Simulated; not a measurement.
**(10−10) slab of wurtzite AlAs, 25.4 Å thick as cut, bare faces**

The calculation used DFT, PBEsol, PAW, plane waves.

Command:

```sh
dft run in.yaml --threads 8 --pin off --max-ram 118750MiB --runs-dir r --events-out ev --progress --plain --backend cuda --devices 0,
```

The input less its lattice and atoms:

```yaml
kpoints:
  mp_grid: { grid: [4, 6, 1] }
hamiltonian:
  xc: pbesol
scf:
  occupations: { method: fermi_dirac, width: 0.01 }
relax:
  f_tol: 0.03
  max_steps: 80
  escape_saddle: false
  adjacent_minimum: "off"
output:
  forces: true
  eigenvalues: true
  populations: true
```

Start:

```xyz
32
Lattice="0.0000 0.0000 6.5789 4.0041 0.0000 0.0000 0.0000 38.4294 0.0000" Properties=species:S:1:pos:R:3 pbc="T T T"
Al    0.0013    7.6453    6.5686
Al    2.0095   11.1430    6.5623
Al    0.0173   14.5783    0.0141
Al    1.9837   18.0571    6.5316
Al    4.0004   21.5174    0.0138
Al    1.9996   24.9952    0.0041
Al    3.9945   28.4297    6.5598
Al    1.9980   31.9028    0.0099
Al    2.0246    6.4817    3.3197
Al    0.0018    9.9596    3.3338
Al    2.0156   13.4162    3.2792
Al    3.9806   16.9225    3.2825
Al    2.0082   20.3843    3.3139
Al    0.0150   23.8244    3.3025
Al    1.9976   27.3253    3.3036
Al    0.0304   30.7632    3.2945
As    3.9959    7.6851    2.4902
As    2.0204   11.1096    2.4616
As    0.0009   14.5826    2.4615
As    1.9837   18.0383    2.4937
As    0.0099   21.5329    2.4573
As    2.0155   25.0111    2.4799
As    0.0133   28.4594    2.4631
As    2.0175   31.9061    2.4635
As    1.9759    6.4782    5.7853
As    4.0004    9.9429    5.7601
As    2.0065   13.4535    5.8215
As    3.9984   16.8569    5.7400
As    2.0124   20.3619    5.7654
As    3.9930   23.8696    5.7496
As    1.9757   27.2994    5.7753
As    3.9780   30.7779    5.7440
```

Steps:

```csv
step,energy less the first (eV),largest force component (eV/Å)
start,0.000,1.368
1,-0.909,0.934
2,-1.386,0.542
3,-1.554,0.223
4,-1.588,0.074
5,-1.591,0.018
```

A structure on the way, about -1.39 eV from the start:

```
Al As
1.0
     0.00000    0.00000    6.57888
     4.00410    0.00000    0.00000
     0.00000   38.42942    0.00000
Al As
16 16
Direct
  0.97833 0.99815 0.19751
  0.99810 0.50054 0.28943
  0.00175 0.00177 0.37959
  0.99933 0.49764 0.46982
  0.00070 0.00055 0.56025
  0.00226 0.49884 0.65061
  0.00283 0.99703 0.74076
  0.03256 0.49739 0.82222
  0.53573 0.50109 0.17727
  0.50512 0.00170 0.25902
  0.50229 0.50154 0.34906
  0.49992 0.99653 0.43966
  0.50095 0.50126 0.53002
  0.50074 0.00245 0.62017
  0.49856 0.50059 0.71060
  0.47662 0.00392 0.80203
  0.36053 0.00140 0.19794
  0.37406 0.50164 0.28864
  0.37591 0.00135 0.37926
  0.37441 0.49669 0.46979
  0.37526 0.00140 0.56004
  0.37651 0.50244 0.65025
  0.37528 0.00065 0.74032
  0.38309 0.50368 0.83479
  0.88649 0.49826 0.16444
  0.87749 0.00050 0.25933
  0.87661 0.50169 0.34976
  0.87449 0.99768 0.43964
  0.87539 0.50054 0.53010
  0.87562 0.99898 0.62059
  0.87396 0.49699 0.71101
  0.85736 0.99765 0.80192
```

End:

```
Al As
1.0
     0.00000    0.00000    6.57888
     4.00410    0.00000    0.00000
     0.00000   38.42942    0.00000
Al As
16 16
Cartesian
  0.0002 7.5663 6.4706
  2.0023 11.1056 6.5379
  0.0004 14.5846 6.5535
  2.0024 18.0534 6.5565
  0.0002 21.5188 6.5567
  2.0025 24.9810 6.5582
  0.0007 28.4326 6.5583
  2.0022 31.3301 0.4111
  2.0022 7.0897 3.7031
  0.0003 9.9862 3.2701
  2.0024 13.4383 3.2701
  0.0006 16.9005 3.2685
  2.0025 20.3667 3.2659
  0.0001 23.8348 3.2626
  2.0022 27.3136 3.2464
  0.0001 30.8539 3.1787
  0.0001 7.6395 2.4237
  2.0024 11.1304 2.4297
  0.0004 14.5900 2.4401
  2.0026 18.0548 2.4420
  0.0004 21.5217 2.4413
  2.0022 24.9918 2.4414
  0.0001 28.4831 2.4484
  2.0021 32.1723 2.6129
  2.0023 6.2482 5.9048
  0.0003 9.9362 5.7394
  2.0025 13.4275 5.7320
  0.0004 16.8979 5.7323
  2.0023 20.3646 5.7303
  0.0004 23.8295 5.7280
  2.0027 27.2888 5.7175
  0.0002 30.7788 5.7108
```

The run converged.

Time: 20 s of wall time on one NVIDIA GB300 with 8 processor threads, on a host shared with other runs; peak host memory 2.6 GiB.

Question: How much energy did the relaxation gain, and which atom moved most?

Answer: 1.59 eV in 5 steps, from a start with small random displacements; atom 9 (Al) moved 0.72 Å, the median atom 0.04 Å (drift of the whole cell removed).
